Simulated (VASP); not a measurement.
# Mg₃₁O₃₂: screened Coulomb integrals of an active space by constrained RPA

Mg₃₁O₃₂, defect, 63 atoms in the cell. PBE, constrained RPA for the effective Coulomb interaction; PAW potentials Mg_GW, O_GW (PBE set).

Target states: the levels about the Fermi energy that stand apart from the rest (chosen by energy alone, so states of the host may be among them); Empty bands asked for: 260; Cutoff of the response function (eV): 80.

## Input

INCAR.step1:
```
ALGO = Fast
EDIFF = 1E-5
EDIFFG = -0.04
ENCUT = 420
GGA = PE
IBRION = 2
ISMEAR = 0
ISPIN = 2
ISYM = 0
LASPH = T
LCHARG = F
LREAL = Auto
LWAVE = F
MAGMOM = 63*0.05
NELM = 80
NSW = 25
PREC = Normal
SIGMA = 0.05
```

INCAR.step2:
```
ALGO = Normal
EDIFF = 1E-7
ENCUT = 420
GGA = PE
ISMEAR = -1
ISYM = 0
LASPH = T
LCHARG = F
LWAVE = T
NELM = 150
PREC = Accurate
SIGMA = 0.05
```

INCAR.step3, as INCAR.step2 but for:
```
- NELM = 150
+ LOPTICS = T
+ NBANDS = 387
+ NELM = 40
+ NELMIN = 12
```

INCAR.step4:
```
ALGO = CRPA
ENCUT = 420
ENCUTGW = 80
GGA = PE
ISMEAR = -1
ISYM = 0
LASPH = T
LCHARG = F
LOCALIZED_BASIS = BLOCH
LWAVE = F
NBANDS = 392
NCRPA_BANDS = 124 125 126 127 128
NTARGET_STATES = 124 125 126 127 128
PREC = Accurate
PRECFOCK = Fast
SIGMA = 0.05
```

KPOINTS:
```
k-points
0
Gamma
  1 1 1
```

POSCAR.step1:
```
Mg31O32
1.0
    8.5000000000      0.0000000000      0.0000000000
    0.0000000000      8.5000000000      0.0000000000
    0.0000000000      0.0000000000      8.5000000000
Mg O
31 32
Direct
    0.0006355800      0.2494836100      0.2484252200
    0.2517410400      0.0003129400      0.2511961200
    0.2516592000      0.2493871700      0.0009554800
   -0.0002837000     -0.0000735900      0.4998992800
   -0.0000015500      0.2513105400      0.7501456800
    0.2498191400     -0.0003253400      0.7504015500
    0.2489472100      0.2494086400      0.4999384900
   -0.0006657000      0.4998606200     -0.0007185600
    0.0023576000      0.7515636000      0.2505293600
    0.2499369200      0.5025773700      0.2503799400
    0.2498978300      0.7503566200      0.0003599300
    0.0016592000      0.4999776900      0.5024697900
   -0.0010376700      0.7508165300      0.7488213800
    0.2521377700      0.4996111000      0.7499315400
    0.2510873400      0.7514768700      0.4986919100
    0.4995927500     -0.0016410900      0.0001615400
    0.4998807400      0.2495894900      0.2491947500
    0.7495459900     -0.0008781100      0.2506223100
    0.7517834700      0.2477285600     -0.0001364300
    0.4995080300      0.0005792600      0.4988802700
    0.4998277200      0.2487769500      0.7508196400
    0.7501167900     -0.0001899700      0.7504355200
    0.7497100200      0.2481719800      0.5007008600
    0.5003391400      0.4998187300      0.0011587400
    0.5014335200      0.7487149600      0.2490810900
    0.7518203400      0.5016692400      0.2491313000
    0.7486109300      0.7492499200     -0.0005860200
    0.4981363900      0.5000366700      0.4984939100
    0.4985760100      0.7510777700      0.7491962500
    0.7499159200      0.5007401100      0.7509567300
    0.7496035100      0.7500519000      0.4990289300
    0.2520557400      0.0007646500     -0.0012979300
    0.2500047700      0.2508394700      0.2505640100
    0.0021519600      0.0016144900      0.2493655200
   -0.0001049200      0.2484923000      0.0002934700
    0.2501776700      0.0031805700      0.5001147900
    0.2475373500      0.2492093100      0.7501321800
   -0.0014776700     -0.0010202400      0.7495698400
    0.0004021300      0.2498054800      0.4989538400
    0.2509266800      0.4993651300     -0.0005874200
    0.2483768800      0.7490752800      0.2507667900
   -0.0019031200      0.4999162700      0.2508443800
   -0.0004436600      0.7502821100     -0.0013138800
    0.2515415000      0.5012953500      0.5002770600
    0.2479352000      0.7487694600      0.7511490600
    0.0020154400      0.5003489600      0.7514674300
   -0.0007150100      0.7497771900      0.5000013500
    0.7504977600     -0.0017986000      0.0011066700
    0.7515559400      0.2486485500      0.2484054800
    0.5004124200     -0.0007697800      0.2472107900
    0.5009512700      0.2501830500     -0.0005607600
    0.7524864100      0.0001634200      0.4991136100
    0.7501190000      0.2487763900      0.7491038700
    0.5004545400     -0.0006520000      0.7494694400
    0.5019634600      0.2510113500      0.5009445000
    0.7506221400      0.5005696500      0.0017136300
    0.7499770000      0.7521829600      0.2488807000
    0.4996999600      0.4983781200      0.2495955600
    0.5006099300      0.7517073500     -0.0007803900
    0.7500062400      0.4995774000      0.4991310600
    0.7486007300      0.7500713700      0.7479622800
    0.5001300500      0.5000246500      0.7492261800
    0.4988107000      0.7483714000      0.5022015600
```

Commands (each step's output is kept before the next begins):
```
cat potpaw_PBE.64/Mg_GW/POTCAR potpaw_PBE.64/O_GW/POTCAR > POTCAR
cp INCAR.step1 INCAR
cp POSCAR.step1 POSCAR
mpirun -np 8 vasp_gam > vasp.out
cp CONTCAR POSCAR
rm WAVECAR CHG
cp INCAR.step2 INCAR
mpirun -np 8 vasp_std > vasp.out
cp INCAR.step3 INCAR
mpirun -np 8 vasp_std > vasp.out
cp INCAR.step4 INCAR
mpirun -np 8 vasp_std > vasp.out
```

## Result

- Screened Coulomb integral, mean over all pairs of target states (eV): 1.67
- Bare Coulomb integral, mean over all pairs (eV): 5.46

Target levels:

| Band | Energy (eV) | Occupation |
|---|---|---|
| 124 | 2.65 | 0.99 |
| 125 | 2.65 | 0.99 |
| 126 | 2.82 | 0.68 |
| 127 | 2.82 | 0.68 |
| 128 | 2.82 | 0.68 |

Screened density-density integrals (eV):

| Band | 124 | 125 | 126 | 127 | 128 |
|---|---|---|---|---|---|
| 124 | 2.09 | 1.69 | 1.68 | 1.67 | 1.59 |
| 125 | 1.69 | 2.09 | 1.61 | 1.63 | 1.70 |
| 126 | 1.68 | 1.61 | 1.65 | 1.57 | 1.57 |
| 127 | 1.67 | 1.63 | 1.57 | 1.66 | 1.56 |
| 128 | 1.59 | 1.70 | 1.57 | 1.56 | 1.66 |

Screened exchange integrals (eV):

| Band | 124 | 125 | 126 | 127 | 128 |
|---|---|---|---|---|---|
| 124 | 2.09 | 0.20 | 0.20 | 0.18 | 0.08 |
| 125 | 0.20 | 2.09 | 0.11 | 0.13 | 0.23 |
| 126 | 0.20 | 0.11 | 1.65 | 0.05 | 0.04 |
| 127 | 0.18 | 0.13 | 0.05 | 1.66 | 0.04 |
| 128 | 0.08 | 0.23 | 0.04 | 0.04 | 1.66 |

Bare density-density integrals (eV):

| Band | 124 | 125 | 126 | 127 | 128 |
|---|---|---|---|---|---|
| 124 | 7.17 | 5.48 | 5.52 | 5.48 | 5.20 |
| 125 | 5.48 | 7.17 | 5.27 | 5.33 | 5.60 |
| 126 | 5.52 | 5.27 | 5.22 | 5.13 | 5.10 |
| 127 | 5.48 | 5.33 | 5.13 | 5.24 | 5.08 |
| 128 | 5.20 | 5.60 | 5.10 | 5.08 | 5.27 |

Limits: bands 124 and 125 have equal energies; bands 126, 127 and 128 have equal energies, and equal levels are mixed arbitrarily, so single integrals with them aren't fixed; at Gamma alone the cell of 63 atoms responds, the targets' own transitions included, like a medium with a dielectric constant of 4.7, and the screened values are too low where the host's own constant is smaller; no larger cell was tried.

VASP 6.6.1 took 609 s on 8 cores (Intel Xeon Platinum 8259CL @ 2.50GHz (Skylake/Cascade Lake)), a shared host.
